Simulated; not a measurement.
All numbers below come from DFT PBE, scalar-relativistic, plane waves, PAW. All cells share a 420 eV cutoff and Γ-centred k meshes spaced about 0.3 Å⁻¹ or finer (0.25 for metals, 2π included). Collinear spin where magnetic atoms keep a moment.

All energies are static (0 K, no zero-point motion).

Two relaxed structures of CsYb3Ta2W:

A. (no moments)

```yaml
crystal:
  lattice:
    - [5.00063, 0.00000, 0.00000]
    - [0.00000, 5.00063, 0.00000]
    - [0.00000, 0.00000, 11.14205]
  atoms:
    - { symbol: Cs, position: [0.00000, 0.00000, 0.00000] }
    - { symbol: Yb, position: [0.00000, 0.00000, 0.33091] }
    - { symbol: Yb, position: [0.00000, 0.00000, 0.66909] }
    - { symbol: Yb, position: [0.50000, 0.50000, 0.00000] }
    - { symbol: Ta, position: [0.00000, 0.50000, 0.50000] }
    - { symbol: Ta, position: [0.50000, 0.00000, 0.50000] }
    - { symbol: W, position: [0.50000, 0.50000, 0.50000] }
```

B. (no moments)

```yaml
crystal:
  lattice:
    - [3.12700, 1.80537, 5.47564]
    - [-3.12700, 1.80537, 5.47564]
    - [0.00000, -3.61075, 5.47564]
  atoms:
    - { symbol: Cs, position: [0.50000, 0.50000, 0.50000] }
    - { symbol: Yb, position: [0.00000, 0.50000, 0.50000] }
    - { symbol: Yb, position: [0.50000, 0.50000, 0.00000] }
    - { symbol: Yb, position: [0.50000, 0.00000, 0.50000] }
    - { symbol: Ta, position: [0.14769, 0.14769, 0.14769] }
    - { symbol: Ta, position: [0.85231, 0.85231, 0.85231] }
    - { symbol: W, position: [0.00000, 0.00000, 0.00000] }
```

Question: Which would you expect to be lower, and how large is the difference?

Answer: A is lower, by 18 meV/atom. A has space group P4/mmm (No. 123), 39.8 Å³/atom and no gap on its mesh; B has space group R-3m (No. 166), 26.5 Å³/atom and no gap. Counting all near atoms (those within 1.25 times the shortest distance at each site; a plus sign parts nearer from farther groups; a slash parts the counts of unlike sites), A has Cs 6, Yb 4/4+2, Ta 2, W 4 and B has Cs 6+6, Yb 10, Ta 1, W 2. The lower one is the more open, so pressure narrows the difference. Even the lower one lies +1.28 eV/atom against the reference forms of the elements (uncorrected), so neither is stable at this level. In A, around Cs lie 6 Yb at 3.54–3.69 Å and 4 Cs at 5.00 Å; Yb on a site of symmetry 4mm has 4 Ta at 3.13 Å, 1 Cs at 3.69 Å, 1 Yb at 3.77 Å and 4 W at 4.01 Å; Ta is surrounded by 2 W at 2.50 Å, 4 Yb at 3.13 Å and 4 Ta at 3.54 Å; W is surrounded by 4 Ta at 2.50 Å and 8 Yb at 4.01 Å; 1 more site not described. In B, Cs is surrounded by 6 Yb at 3.28 Å and 6 Ta at 3.62 Å; Yb has 2 W at 3.13 Å, 4 Yb at 3.13 Å, 2 Cs at 3.28 Å, 2 Ta at 3.54 Å and 4 Ta at 3.96 Å; around Ta lie 1 W at 2.43 Å, 3 Yb at 3.54 Å, 3 Cs at 3.62 Å, 3 Ta at 3.66 Å and 6 Yb at 3.96 Å; W is surrounded by 2 Ta at 2.43 Å and 6 Yb at 3.13 Å. Both come from trial cells of a structure search.

For metals, differences of a few meV/atom aren't resolved. Spin–orbit coupling, which can matter for Ta and W, is left out. A magnetic state wasn't ruled out in cells without spin, among them P4/mmm. The 4f shell of Yb is treated without a Hubbard U. Trial moments fell under 0.15 μB along the way in R-3m; another start might hold them. Cells relaxed within their symmetry can be saddle points.

Wall times with 7 atoms in the input, where recorded: PBE single point, 50 s; PBE cell relaxation (2 runs), 9.8 to 11 min each. They ran on one thread of Intel Xeon Platinum 8259CL (Skylake/Cascade Lake). Launch command: `dft run input.yaml --threads 1 --pin off --max-ram 2560MiB --backend cpu --events-out ev --progress --plain --runs-dir out`. Each time covers all that its run computed. The hosts were shared, so the times are rough. The program was a development build.
